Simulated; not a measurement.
Computed with DFT PBE, scalar-relativistic, plane waves, PAW. Cutoff 420 eV, Γ-centred meshes of about 0.25 Å⁻¹ or finer for metals and 0.3 Å⁻¹ for insulators (2π included), Gaussian smearing. No spin polarisation.

All energies are static (0 K, no zero-point motion).

Two relaxed structures of Zr2Zn3N2:

A.

```
CELL_PARAMETERS angstrom
4.41719 0.00000 0.00000
0.00000 4.41719 0.00000
0.00000 0.00000 6.11327
ATOMIC_POSITIONS crystal
Zr 0.00000 0.50000 0.21547
Zr 0.50000 0.00000 0.21547
Zn 0.00000 0.50000 0.72276
Zn 0.50000 0.00000 0.72276
Zn 0.50000 0.50000 0.54688
N 0.00000 0.00000 0.21014
N 0.50000 0.50000 0.19542
```

B.

```
CELL_PARAMETERS angstrom
-1.61749 1.61749 9.18554
1.61749 -1.61749 9.18554
1.61749 1.61749 -9.18554
ATOMIC_POSITIONS crystal
Zr 0.18518 0.18518 0.00000
Zr 0.81481 0.81481 0.00000
Zn 0.42597 0.42597 0.00000
Zn 0.57403 0.57403 0.00000
Zn 0.00000 0.00000 0.00000
N 0.30505 0.30505 0.00000
N 0.69495 0.69495 0.00000
```

**Question.** Which would you expect to be lower, and how large is the difference?

**Answer.** B is lower, by 266 meV/atom. A has space group P4mm (No. 99), 17.0 Å³/atom and no gap on its mesh; B has space group I4/mmm (No. 139), 13.7 Å³/atom and no gap. Counting Zn or Zr atoms around N (for each partner element, those within 1.25 times its shortest distance or 1.15 times the sum of covalent radii, where it is the nearest in units of that sum or under 1.3; a plus sign parts groups by distance over the sum of covalent radii; a slash parts the counts of unlike sites), A has N 4/4+1 and B has N 5+1. The denser one is the lower, and pressure would at first widen the difference. In A, Zr has 4 N at 2.21 Å, 4 Zn at 3.00–3.10 Å and 4 Zr at 3.12 Å; around Zn on a site of symmetry 2mm lie 2 Zn at 2.46 Å and 2 Zr at 3.01–3.10 Å; around N on its first site lie 4 Zr at 2.21 Å; 2 more sites not described. In B, around Zr lie 5 N at 2.20–2.29 Å, 4 Zn at 3.07 Å, 8 Zr at 3.23–3.30 Å and 1 Zn at 3.40 Å; Zn on a site of symmetry 4mm has 1 N at 2.22 Å, 5 Zn at 2.66–2.72 Å and 4 Zr at 3.07 Å; N has 5 Zr at 2.20–2.29 Å and 1 Zn at 2.22 Å; 1 more site not described. Both come from trial cells of a structure search.

Trial moments fell under 0.15 μB along the way in P4mm and I4/mmm; another start might hold them. With atoms moved at random, B came back. A had no clear such test and can be a saddle point.

Wall-clock times, where recorded: PBE single point (2 runs, 7 atoms), 19 to 28 s each on one thread; PBE cell relaxation (2 runs, 7 atoms), 2.9 to 7.5 min each on one thread; PBE phonon run, 26 min on 3 threads. They ran on Intel Xeon 6975P-C (Granite Rapids). Launch command of the longest: `dft run input.yaml --threads 3 --pin off --max-ram 7680MiB --backend cpu --events-out ev --progress --plain --runs-dir out`. This isn't a like-for-like benchmark. The hosts were shared with other jobs. The program was a development build.
